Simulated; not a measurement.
**C started on a N site in wurtzite GaN, 96 atoms, charge −1**

All numbers come from an electronic-structure code (PAW, plane waves, no spin–orbit coupling) at the single k point (¼, ¼, ¼) without its symmetry partners. The atoms were relaxed with PBEsol in a fixed cell; other functionals are single points on those atoms unless said otherwise. The valence top and gap of the host come from its small cell on a dense mesh, with the band extrema sought between the mesh points, lined up by the mean potential, PBEsol gap 1.87 eV, HSE06 (atoms relaxed with HSE06) gap 3.19 eV. The charge correction uses an assumed dielectric constant of 9.5.

Cell: a = 9.548 Å, b = 11.025 Å, c = 10.371 Å, α = 90.00°, β = 90.00°, γ = 90.00°.

Nearest atoms after relaxation, from the placed atom (for vacancies from the middle of the vacant sites): Ga at 1.92 Å, Ga at 1.92 Å, Ga at 1.92 Å, Ga at 1.93 Å, N at 3.20 Å, N at 3.20 Å, Ga at 3.20 Å, N at 3.21 Å.

Chemical potentials μ are those of reference phases of the elements at zero temperature by the same functional (the usual solids, diamond for C, grey Sn, and the molecules H2, N2, O2, F2, Cl2, Br2 and S8).

| functional | E(defect) − E(host) − Σ nμ + q·E_VBM (eV) | monopole (eV) | alignment (eV) | formation energy at E_F = VBM (eV) | moment (μB) | wall time, shared host |
| --- | --- | --- | --- | --- | --- | --- |
| PBEsol | 3.92 | 0.21 | 0.00 | 4.13 | 0 (no spin) | 13 s on NVIDIA H100 (relaxation) |
| HSE06 (atoms relaxed with HSE06) | 4.56 | 0.21 | 0.01 | 4.78 | 0 (no spin) | 87 s on NVIDIA H100 (relaxation) |

HSE06 (atoms relaxed with HSE06) one-electron levels near the gap (the ten most localised at most), from the host's valence top, not corrected for the charge's images:

| level (eV) | spin | filling | atoms sharing it | element of the atom with most weight |
| --- | --- | --- | --- | --- |
| 0.06 | both | 2.00 | 7.7 | C |
| 0.15 | both | 2.00 | 10.5 | C |
| 0.23 | both | 2.00 | 11.1 | C |

All elements are taken at their own reference at once; growth conditions shift these energies, within the limits that competing phases set.

One k point and a cell of this size can leave errors of several tenths of an eV in such numbers.
